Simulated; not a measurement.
# How the conductance of CoSi2/AlP/CoSi2 changes with thickness, part 5 of 6

How fast does the current through CoSi2/AlP/CoSi2 fall with each added layer? Both electrodes are CoSi2 fluorite(111); the barrier is AlP zinc blende(111) (whole bilayers). In the first transport cell, after relaxation, the nearest pair of electrode and barrier is Si–P at 2.30 Å, along the normal, at the lower face and Si–Al at 2.52 Å, along the normal, at the upper one. All share a net of side 3.79 Å, which strains the lower electrode by +0.0 % and the barrier by -2.7 %, against typed lattice constants near PBE's. The first steps treat the bulk electrodes alone.

PBE DFT, plane waves, PAW files (the session's first sound run).

So far, transmission at the Fermi level (a spin, zone mean): step 4 (transmission over a wide range of energy) 0.0134; step 5 (conductance on a fine mesh, atomic planes in the barrier 4, gap between the …) 0.0609; step 6 (conductance, 58 atoms) 0.0138. Also channels of the lower lead: step 4 1.27; step 6 1.29.

### Step 7. Conductance, atomic planes in the barrier 8, gap between the electrodes 15.34 Å

Level of this step: PBE DFT, plane waves, PAW files; ballistic transmission by layer matching between semi-infinite leads.

System of this step: CoSi2/AlP/CoSi2. The cell holds 60 atoms: 18 Co, 34 Si, 4 P and 4 Al. Cell: a = 3.790 Å, b = 3.790 Å, c = 80.325 Å, α = 90.0°, β = 90.0°, γ = 120.0°. Regions: left electrode, 26 atoms (9 Co and 17 Si); barrier, 8 atoms (4 P and 4 Al); right electrode, 26 atoms (17 Si and 9 Co). Vacuum lies along c.

Barrier layers are added or taken out in the middle, and the relaxed faces stay.

File input.yaml:

```yaml
crystal:
  lattice:
    - [3.79, 0.0, 0.0]
    - [-1.895, 3.2822362803, 0.0]
    - [0.0, 0.0, 80.3250174574]
  atoms:
    - { symbol: Co, position: [0.66666667, 0.33333333, 0.0871459506] }
    - { symbol: Si, position: [0.0, 0.0, 0.0967447344] }
    - { symbol: Si, position: [0.66666667, 0.33333333, 0.1160362733] }
    - { symbol: Co, position: [0.0, 0.0, 0.1256350571] }
    - { symbol: Si, position: [0.33333333, 0.66666667, 0.135233841] }
    - { symbol: Si, position: [0.0, 0.0, 0.1545253798] }
    - { symbol: Co, position: [0.33333333, 0.66666667, 0.1641241637] }
    - { symbol: Si, position: [0.66666667, 0.33333333, 0.1737229476] }
    - { symbol: Si, position: [0.33333333, 0.66666667, 0.1930144864] }
    - { symbol: Co, position: [0.66666667, 0.33333333, 0.2026132703] }
    - { symbol: Si, position: [0.0, 0.0, 0.2122120542] }
    - { symbol: Si, position: [0.66666667, 0.33333333, 0.231503593] }
    - { symbol: Co, position: [0.0, 0.0, 0.2411023769] }
    - { symbol: Si, position: [0.33333333, 0.66666667, 0.2507011607] }
    - { symbol: Si, position: [0.0, 0.0, 0.2699926996] }
    - { symbol: Co, position: [0.33333333, 0.66666667, 0.2795914834] }
    - { symbol: Si, position: [0.66666667, 0.33333333, 0.2891902673] }
    - { symbol: Si, position: [0.33333333, 0.66666667, 0.3084818061] }
    - { symbol: Co, position: [0.66666667, 0.33333333, 0.31808059] }
    - { symbol: Si, position: [0.0, 0.0, 0.3276793739] }
    - { symbol: Si, position: [0.66666667, 0.33333333, 0.3469709127] }
    - { symbol: Co, position: [0.0, 0.0, 0.3565696966] }
    - { symbol: Si, position: [0.33333333, 0.66666667, 0.3661684805] }
    - { symbol: Si, position: [0.0, 0.0, 0.3854600193] }
    - { symbol: Co, position: [0.33333333, 0.66666667, 0.3950588032] }
    - { symbol: Si, position: [0.66666667, 0.33333333, 0.4065170293] }
    - { symbol: P, position: [0.66666667, 0.33333333, 0.4351322595] }
    - { symbol: Al, position: [0.0, 0.0, 0.4456564486] }
    - { symbol: P, position: [0.0, 0.0, 0.4753582383] }
    - { symbol: Al, position: [0.33333333, 0.66666667, 0.4858521533] }
    - { symbol: P, position: [0.33333333, 0.66666667, 0.5155293036] }
    - { symbol: Al, position: [0.66666667, 0.33333333, 0.5260232186] }
    - { symbol: P, position: [0.66666667, 0.33333333, 0.5557003688] }
    - { symbol: Al, position: [0.0, 0.0, 0.5661174604] }
    - { symbol: Si, position: [0.0, 0.0, 0.5975288005] }
    - { symbol: Co, position: [0.33333333, 0.66666667, 0.6049411968] }
    - { symbol: Si, position: [0.66666667, 0.33333333, 0.6145399807] }
    - { symbol: Si, position: [0.33333333, 0.66666667, 0.6338315195] }
    - { symbol: Co, position: [0.66666667, 0.33333333, 0.6434303034] }
    - { symbol: Si, position: [0.0, 0.0, 0.6530290873] }
    - { symbol: Si, position: [0.66666667, 0.33333333, 0.6723206261] }
    - { symbol: Co, position: [0.0, 0.0, 0.68191941] }
    - { symbol: Si, position: [0.33333333, 0.66666667, 0.6915181939] }
    - { symbol: Si, position: [0.0, 0.0, 0.7108097327] }
    - { symbol: Co, position: [0.33333333, 0.66666667, 0.7204085166] }
    - { symbol: Si, position: [0.66666667, 0.33333333, 0.7300073004] }
    - { symbol: Si, position: [0.33333333, 0.66666667, 0.7492988393] }
    - { symbol: Co, position: [0.66666667, 0.33333333, 0.7588976231] }
    - { symbol: Si, position: [0.0, 0.0, 0.768496407] }
    - { symbol: Si, position: [0.66666667, 0.33333333, 0.7877879458] }
    - { symbol: Co, position: [0.0, 0.0, 0.7973867297] }
    - { symbol: Si, position: [0.33333333, 0.66666667, 0.8069855136] }
    - { symbol: Si, position: [0.0, 0.0, 0.8262770524] }
    - { symbol: Co, position: [0.33333333, 0.66666667, 0.8358758363] }
    - { symbol: Si, position: [0.66666667, 0.33333333, 0.8454746202] }
    - { symbol: Si, position: [0.33333333, 0.66666667, 0.864766159] }
    - { symbol: Co, position: [0.66666667, 0.33333333, 0.8743649429] }
    - { symbol: Si, position: [0.0, 0.0, 0.8839637267] }
    - { symbol: Si, position: [0.66666667, 0.33333333, 0.9032552656] }
    - { symbol: Co, position: [0.0, 0.0, 0.9128540494] }
kpoints:
  mp_grid: { grid: [8, 8, 1] }
scf:
  occupations: { method: fermi_dirac, width: 0.1 }
  max_iter: 150
hamiltonian:
  xc: pbe
output:
  transmission:
    kmesh: [24, 24]
    e_range: [-0.26, 0.27]
    de: 0.0375
    leads: [[11, 14], [46, 49]]
```

Command:

```bash
> dft run input.yaml --threads 8 --pin off --max-ram 24576MiB --backend cpu --events-out ev --progress --plain --runs-dir out
```

Numbers of over 12 decimals in the logs are rounded to 6 here.

The program printed:

```text
[...]
Crystal: 60 atoms, lattice volume = 999.217 Å³
Basis set: ecut = 420 eV, 19577 PW (Γ)
Bands: 297, of which v1, the nominal top of the filled ones, is band 237 counted from 1 (236 counted from 0)
Symmetry: 6 space group operations
[...]
k-points: 10 of 64 (time reversal used)
[...]
channels       : 1.286458e0 a spin
[...]
slowest decay  : 0.0195 /Å at (0.2917, 0.2500)
[...]
filled         : 14.0 meV over the level at which it is neutral
    channels       : 1.286458e0 a spin
[...]
slowest decay  : 0.0182 /Å at (0.2917, 0.2500)
  junction   : crystal 0 to crystal 1, 20.91 to 59.41 Å
    transmission   : 3.241391e-3 a spin
[...]
resistance     : 4.8966e-1 Ω µm² beyond half of each lead's own
[key lines of the parts left out:]
SCF converged after 13 iterations
Free energy (F): -119084.734549 eV
Fermi energy:    8.861018 eV
```

Wall time 4.6 min (8 threads of Arm Neoverse V2, shared host); peak memory 10 GiB.

One spin. Table of transmission, zone mean by energy, zero at the Fermi level:

```
energy (eV)  transmission, zone mean
     -0.260                  0.00459
     -0.223                  0.00435
     -0.185                  0.00410
     -0.147                  0.00384
     -0.110                  0.00361
     -0.072                  0.00352
     -0.035                  0.00338
      0.003                  0.00324
      0.040                  0.00317
      0.077                  0.00303
      0.115                  0.00298
      0.152                  0.00297
      0.190                  0.00297
      0.228                  0.00306
      0.265                  0.00276
```

G = 2.0e12 S/m² (1/G = 0.491 Ω µm²), 0.23 times the step before of this kind. The largest error estimate is 7.9 %, from the mesh across the current. In the worse lead the potential repeats within 6.2 meV, which the program lets pass.

### Step 8. Conductance on a fine mesh, atomic planes in the barrier 12, gap between the electrodes 21.8 Å

System of this step: CoSi2/AlP/CoSi2. The cell holds 64 atoms: 18 Co, 34 Si, 6 P and 6 Al. Cell: a = 3.790 Å, b = 3.790 Å, c = 86.779 Å, α = 90.0°, β = 90.0°, γ = 120.0°. Regions: left electrode, 26 atoms (9 Co and 17 Si); barrier, 12 atoms (6 P and 6 Al); right electrode, 26 atoms (17 Si and 9 Co). Vacuum lies along c.

Barrier layers are added or taken out in the middle, and the relaxed faces stay.

File input.yaml:

```yaml
crystal:
  lattice:
    - [3.79, 0.0, 0.0]
    - [-1.895, 3.2822362803, 0.0]
    - [0.0, 0.0, 86.7785004924]
  atoms:
    - { symbol: Co, position: [0.66666667, 0.33333333, 0.0806651413] }
    - { symbol: Si, position: [0.0, 0.0, 0.0895500895] }
    - { symbol: Si, position: [0.66666667, 0.33333333, 0.1074069686] }
    - { symbol: Co, position: [0.0, 0.0, 0.1162919168] }
    - { symbol: Si, position: [0.33333333, 0.66666667, 0.125176865] }
    - { symbol: Si, position: [0.0, 0.0, 0.1430337441] }
    - { symbol: Co, position: [0.33333333, 0.66666667, 0.1519186923] }
    - { symbol: Si, position: [0.66666667, 0.33333333, 0.1608036405] }
    - { symbol: Si, position: [0.33333333, 0.66666667, 0.1786605196] }
    - { symbol: Co, position: [0.66666667, 0.33333333, 0.1875454678] }
    - { symbol: Si, position: [0.0, 0.0, 0.196430416] }
    - { symbol: Si, position: [0.66666667, 0.33333333, 0.2142872951] }
    - { symbol: Co, position: [0.0, 0.0, 0.2231722434] }
    - { symbol: Si, position: [0.33333333, 0.66666667, 0.2320571916] }
    - { symbol: Si, position: [0.0, 0.0, 0.2499140707] }
    - { symbol: Co, position: [0.33333333, 0.66666667, 0.2587990189] }
    - { symbol: Si, position: [0.66666667, 0.33333333, 0.2676839671] }
    - { symbol: Si, position: [0.33333333, 0.66666667, 0.2855408462] }
    - { symbol: Co, position: [0.66666667, 0.33333333, 0.2944257944] }
    - { symbol: Si, position: [0.0, 0.0, 0.3033107426] }
    - { symbol: Si, position: [0.66666667, 0.33333333, 0.3211676217] }
    - { symbol: Co, position: [0.0, 0.0, 0.3300525699] }
    - { symbol: Si, position: [0.33333333, 0.66666667, 0.3389375182] }
    - { symbol: Si, position: [0.0, 0.0, 0.3567943973] }
    - { symbol: Co, position: [0.33333333, 0.66666667, 0.3656793455] }
    - { symbol: Si, position: [0.66666667, 0.33333333, 0.3762854542] }
    - { symbol: P, position: [0.66666667, 0.33333333, 0.4027726469] }
    - { symbol: Al, position: [0.0, 0.0, 0.4125141805] }
    - { symbol: P, position: [0.0, 0.0, 0.4400071282] }
    - { symbol: Al, position: [0.33333333, 0.66666667, 0.4497206391] }
    - { symbol: P, position: [0.33333333, 0.66666667, 0.4771907797] }
    - { symbol: Al, position: [0.66666667, 0.33333333, 0.4869042905] }
    - { symbol: P, position: [0.66666667, 0.33333333, 0.5143744311] }
    - { symbol: Al, position: [0.0, 0.0, 0.524087942] }
    - { symbol: P, position: [0.0, 0.0, 0.5515580826] }
    - { symbol: Al, position: [0.33333333, 0.66666667, 0.5612715935] }
    - { symbol: P, position: [0.33333333, 0.66666667, 0.5887417341] }
    - { symbol: Al, position: [0.66666667, 0.33333333, 0.5983841347] }
    - { symbol: Si, position: [0.66666667, 0.33333333, 0.6274594982] }
    - { symbol: Co, position: [0.0, 0.0, 0.6343206545] }
    - { symbol: Si, position: [0.33333333, 0.66666667, 0.6432056027] }
    - { symbol: Si, position: [0.0, 0.0, 0.6610624818] }
    - { symbol: Co, position: [0.33333333, 0.66666667, 0.6699474301] }
    - { symbol: Si, position: [0.66666667, 0.33333333, 0.6788323783] }
    - { symbol: Si, position: [0.33333333, 0.66666667, 0.6966892574] }
    - { symbol: Co, position: [0.66666667, 0.33333333, 0.7055742056] }
    - { symbol: Si, position: [0.0, 0.0, 0.7144591538] }
    - { symbol: Si, position: [0.66666667, 0.33333333, 0.7323160329] }
    - { symbol: Co, position: [0.0, 0.0, 0.7412009811] }
    - { symbol: Si, position: [0.33333333, 0.66666667, 0.7500859293] }
    - { symbol: Si, position: [0.0, 0.0, 0.7679428084] }
    - { symbol: Co, position: [0.33333333, 0.66666667, 0.7768277566] }
    - { symbol: Si, position: [0.66666667, 0.33333333, 0.7857127049] }
    - { symbol: Si, position: [0.33333333, 0.66666667, 0.803569584] }
    - { symbol: Co, position: [0.66666667, 0.33333333, 0.8124545322] }
    - { symbol: Si, position: [0.0, 0.0, 0.8213394804] }
    - { symbol: Si, position: [0.66666667, 0.33333333, 0.8391963595] }
    - { symbol: Co, position: [0.0, 0.0, 0.8480813077] }
    - { symbol: Si, position: [0.33333333, 0.66666667, 0.8569662559] }
    - { symbol: Si, position: [0.0, 0.0, 0.874823135] }
    - { symbol: Co, position: [0.33333333, 0.66666667, 0.8837080832] }
    - { symbol: Si, position: [0.66666667, 0.33333333, 0.8925930314] }
    - { symbol: Si, position: [0.33333333, 0.66666667, 0.9104499105] }
    - { symbol: Co, position: [0.66666667, 0.33333333, 0.9193348587] }
kpoints:
  mp_grid: { grid: [8, 8, 1] }
scf:
  occupations: { method: fermi_dirac, width: 0.1 }
  max_iter: 150
hamiltonian:
  xc: pbe
output:
  transmission:
    kmesh: [24, 24]
    e_range: [-0.26, 0.27]
    de: 0.0375
    leads: [[11, 14], [50, 53]]
```

The program printed:

```text
[...]
Crystal: 64 atoms, lattice volume = 1079.496 Å³
Basis set: ecut = 420 eV, 21195 PW (Γ)
Bands: 309, of which v1, the nominal top of the filled ones, is band 245 counted from 1 (244 counted from 0)
Symmetry: 6 space group operations
[...]
k-points: 10 of 64 (time reversal used)
[...]
channels       : 1.286458e0 a spin
[...]
slowest decay  : 0.0206 /Å at (0.2917, 0.2500)
[...]
filled         : 14.2 meV over the level at which it is neutral
    channels       : 1.286458e0 a spin
[...]
slowest decay  : 0.0194 /Å at (0.2917, 0.2500)
  junction   : crystal 0 to crystal 1, 20.91 to 65.87 Å
    transmission   : 2.072326e-4 a spin
[...]
resistance     : 7.6536e0 Ω µm² beyond half of each lead's own
[key lines of the parts left out:]
SCF converged after 13 iterations
Free energy (F): -121673.549150 eV
Fermi energy:    8.652192 eV
```

Elapsed: 4.4 min, on 8 threads; peak memory 11 GiB; 30 min of CPU time.

G = 1.3e11 S/m² (1/G = 7.65 Ω µm²), 0.064 times the step before of this kind. The largest error estimate is 8 %, from the mesh across the current. In the worse lead the potential repeats within 6.2 meV, which the program lets pass.

### Step 9. Conductance on a fine mesh, atomic planes in the barrier 14, gap between the electrodes 25.02 Å

System of this step: CoSi2/AlP/CoSi2. The cell holds 66 atoms: 18 Co, 34 Si, 7 P and 7 Al. Its edges and angles: a = 3.790 Å, b = 3.790 Å, c = 90.005 Å, α = 90.0°, β = 90.0°, γ = 120.0°. Regions: left electrode, 26 atoms (9 Co and 17 Si); barrier, 14 atoms (7 P and 7 Al); right electrode, 26 atoms (17 Si and 9 Co). Vacuum lies along c.

Barrier layers are added or taken out in the middle, and the relaxed faces stay.

File input.yaml:

```yaml
crystal:
  lattice:
    - [3.79, 0.0, 0.0]
    - [-1.895, 3.2822362803, 0.0]
    - [0.0, 0.0, 90.0052420099]
  atoms:
    - { symbol: Co, position: [0.66666667, 0.33333333, 0.0777732479] }
    - { symbol: Si, position: [0.0, 0.0, 0.0863396654] }
    - { symbol: Si, position: [0.66666667, 0.33333333, 0.1035563648] }
    - { symbol: Co, position: [0.0, 0.0, 0.1121227823] }
    - { symbol: Si, position: [0.33333333, 0.66666667, 0.1206891998] }
    - { symbol: Si, position: [0.0, 0.0, 0.1379058992] }
    - { symbol: Co, position: [0.33333333, 0.66666667, 0.1464723167] }
    - { symbol: Si, position: [0.66666667, 0.33333333, 0.1550387343] }
    - { symbol: Si, position: [0.33333333, 0.66666667, 0.1722554336] }
    - { symbol: Co, position: [0.66666667, 0.33333333, 0.1808218511] }
    - { symbol: Si, position: [0.0, 0.0, 0.1893882687] }
    - { symbol: Si, position: [0.66666667, 0.33333333, 0.206604968] }
    - { symbol: Co, position: [0.0, 0.0, 0.2151713856] }
    - { symbol: Si, position: [0.33333333, 0.66666667, 0.2237378031] }
    - { symbol: Si, position: [0.0, 0.0, 0.2409545024] }
    - { symbol: Co, position: [0.33333333, 0.66666667, 0.24952092] }
    - { symbol: Si, position: [0.66666667, 0.33333333, 0.2580873375] }
    - { symbol: Si, position: [0.33333333, 0.66666667, 0.2753040368] }
    - { symbol: Co, position: [0.66666667, 0.33333333, 0.2838704544] }
    - { symbol: Si, position: [0.0, 0.0, 0.2924368719] }
    - { symbol: Si, position: [0.66666667, 0.33333333, 0.3096535713] }
    - { symbol: Co, position: [0.0, 0.0, 0.3182199888] }
    - { symbol: Si, position: [0.33333333, 0.66666667, 0.3267864063] }
    - { symbol: Si, position: [0.0, 0.0, 0.3440031057] }
    - { symbol: Co, position: [0.33333333, 0.66666667, 0.3525695232] }
    - { symbol: Si, position: [0.66666667, 0.33333333, 0.3627953966] }
    - { symbol: P, position: [0.66666667, 0.33333333, 0.3883330077] }
    - { symbol: Al, position: [0.0, 0.0, 0.3977253015] }
    - { symbol: P, position: [0.0, 0.0, 0.4242326107] }
    - { symbol: Al, position: [0.33333333, 0.66666667, 0.4335978864] }
    - { symbol: P, position: [0.33333333, 0.66666667, 0.4600832061] }
    - { symbol: Al, position: [0.66666667, 0.33333333, 0.4694484818] }
    - { symbol: P, position: [0.66666667, 0.33333333, 0.4959338015] }
    - { symbol: Al, position: [0.0, 0.0, 0.5052990772] }
    - { symbol: P, position: [0.0, 0.0, 0.5317843969] }
    - { symbol: Al, position: [0.33333333, 0.66666667, 0.5411496727] }
    - { symbol: P, position: [0.33333333, 0.66666667, 0.5676349924] }
    - { symbol: Al, position: [0.66666667, 0.33333333, 0.5770002681] }
    - { symbol: P, position: [0.66666667, 0.33333333, 0.6034855878] }
    - { symbol: Al, position: [0.0, 0.0, 0.6127823026] }
    - { symbol: Si, position: [0.0, 0.0, 0.640815297] }
    - { symbol: Co, position: [0.33333333, 0.66666667, 0.6474304768] }
    - { symbol: Si, position: [0.66666667, 0.33333333, 0.6559968943] }
    - { symbol: Si, position: [0.33333333, 0.66666667, 0.6732135937] }
    - { symbol: Co, position: [0.66666667, 0.33333333, 0.6817800112] }
    - { symbol: Si, position: [0.0, 0.0, 0.6903464287] }
    - { symbol: Si, position: [0.66666667, 0.33333333, 0.7075631281] }
    - { symbol: Co, position: [0.0, 0.0, 0.7161295456] }
    - { symbol: Si, position: [0.33333333, 0.66666667, 0.7246959632] }
    - { symbol: Si, position: [0.0, 0.0, 0.7419126625] }
    - { symbol: Co, position: [0.33333333, 0.66666667, 0.75047908] }
    - { symbol: Si, position: [0.66666667, 0.33333333, 0.7590454976] }
    - { symbol: Si, position: [0.33333333, 0.66666667, 0.7762621969] }
    - { symbol: Co, position: [0.66666667, 0.33333333, 0.7848286144] }
    - { symbol: Si, position: [0.0, 0.0, 0.793395032] }
    - { symbol: Si, position: [0.66666667, 0.33333333, 0.8106117313] }
    - { symbol: Co, position: [0.0, 0.0, 0.8191781489] }
    - { symbol: Si, position: [0.33333333, 0.66666667, 0.8277445664] }
    - { symbol: Si, position: [0.0, 0.0, 0.8449612657] }
    - { symbol: Co, position: [0.33333333, 0.66666667, 0.8535276833] }
    - { symbol: Si, position: [0.66666667, 0.33333333, 0.8620941008] }
    - { symbol: Si, position: [0.33333333, 0.66666667, 0.8793108002] }
    - { symbol: Co, position: [0.66666667, 0.33333333, 0.8878772177] }
    - { symbol: Si, position: [0.0, 0.0, 0.8964436352] }
    - { symbol: Si, position: [0.66666667, 0.33333333, 0.9136603346] }
    - { symbol: Co, position: [0.0, 0.0, 0.9222267521] }
kpoints:
  mp_grid: { grid: [8, 8, 1] }
scf:
  occupations: { method: fermi_dirac, width: 0.1 }
  max_iter: 150
hamiltonian:
  xc: pbe
output:
  transmission:
    kmesh: [24, 24]
    e_range: [-0.26, 0.27]
    de: 0.0375
    leads: [[11, 14], [52, 55]]
```

The program printed:

```text
[...]
Crystal: 66 atoms, lattice volume = 1119.636 Å³
Basis set: ecut = 420 eV, 21925 PW (Γ)
Bands: 315, of which v1, the nominal top of the filled ones, is band 249 counted from 1 (248 counted from 0)
Symmetry: 6 space group operations
[...]
k-points: 10 of 64 (time reversal used)
[...]
channels       : 1.286458e0 a spin
[...]
slowest decay  : 0.0187 /Å at (0.2917, 0.2500)
[...]
filled         : 13.9 meV over the level at which it is neutral
    channels       : 1.286458e0 a spin
[...]
slowest decay  : 0.0174 /Å at (0.2917, 0.2500)
  junction   : crystal 0 to crystal 1, 20.91 to 69.09 Å
    transmission   : 5.449621e-5 a spin
[...]
resistance     : 2.9140e1 Ω µm² beyond half of each lead's own
[key lines of the parts left out:]
SCF converged after 14 iterations
Free energy (F): -122967.956699 eV
Fermi energy:    8.559026 eV
```

The job ended after 4.9 min (8 threads; peak memory 12 GiB; 33 min of CPU time).

G = 3.4e10 S/m² (1/G = 29.1 Ω µm²), 0.26 times the step before of this kind. The largest error estimate is 6.6 %, from the mesh across the current. In the worse lead the potential repeats within 6.2 meV, which the program lets pass.

### Step 10. The series together

Times are for 8 threads of Arm Neoverse V2, shared host. The runs compared:

| no. | gap between the electrodes (Å) | junction conductance (S/m²) | resistance-area product beyond the leads (Ω um²) | time | memory (GiB) |
| --- | --- | --- | --- | --- | --- |
| 1 | 8.89 | 3.86e13 | 0.02468 | 3.5 min | 9.2 |
| 2 | 12.12 | 8.71e12 | 0.1135 | 4.2 min | 9.5 |
| 3 | 15.34 | 2.04e12 | 0.4897 | 4.6 min | 10 |
| 4 | 21.8 | 1.31e11 | 7.654 | 4.4 min | 11 |
| 5 | 25.02 | 3.43e10 | 29.14 | 4.9 min | 12 |

The runs together. Table of transmission, zone mean by energy, zero at the Fermi level:

```
energy (eV)    8.89   12.12    15.34    21.8   25.02
     -0.260  0.0768  0.0184  0.00459  3.4e-4  9.7e-5
     -0.223  0.0756  0.0180  0.00435  3.2e-4  8.9e-5
     -0.185  0.0723  0.0173  0.00410  2.9e-4  8.1e-5
     -0.147  0.0679  0.0161  0.00384  2.7e-4  7.4e-5
     -0.110  0.0660  0.0150  0.00361  2.5e-4  6.7e-5
     -0.072  0.0662  0.0147  0.00352  2.3e-4  6.3e-5
     -0.035  0.0642  0.0144  0.00338  2.2e-4  5.9e-5
      0.003  0.0609  0.0138  0.00324  2.1e-4  5.4e-5
      0.040  0.0606  0.0142  0.00317  2.0e-4  5.1e-5
      0.077  0.0576  0.0131  0.00303  1.9e-4  4.8e-5
      0.115  0.0574  0.0129  0.00298  1.8e-4  4.6e-5
      0.152  0.0587  0.0130  0.00297  1.8e-4  4.4e-5
      0.190  0.0600  0.0129  0.00297  1.8e-4  4.3e-5
      0.228  0.0617  0.0133  0.00306  1.8e-4  4.3e-5
      0.265  0.0558  0.0117  0.00276  1.6e-4  4.0e-5
```

### Step 11. Fit against thickness

This step: Fit of the logarithm of the conductance against the barrier's thickness, from PBE DFT, plane waves, PAW files.

No new run: the logarithm is fitted against the thickness.

Numbers from this step:

| Quantity | Value |
| --- | --- |
| decay constant of the conductance | 0.43 Å⁻¹ |
| r.m.s. misfit of ln G | 0.05 |

From the end points alone, β = ln(3.86e+13 / 3.43e+10) / 16.13 Å = 7.02 / 16.13 Å = 0.44 Å⁻¹.

(Part 5 of 6 ends here.)

[Logs are printed without paths, hosts, clocks, repeated set-up lines and the standing remarks that a program may print on its own settings, such as how far it seeks lower states.]

[Hosts, paths, dates, database ids (printed as entryN), source tags and the programs' standing remarks are cut or masked in the printed files.]
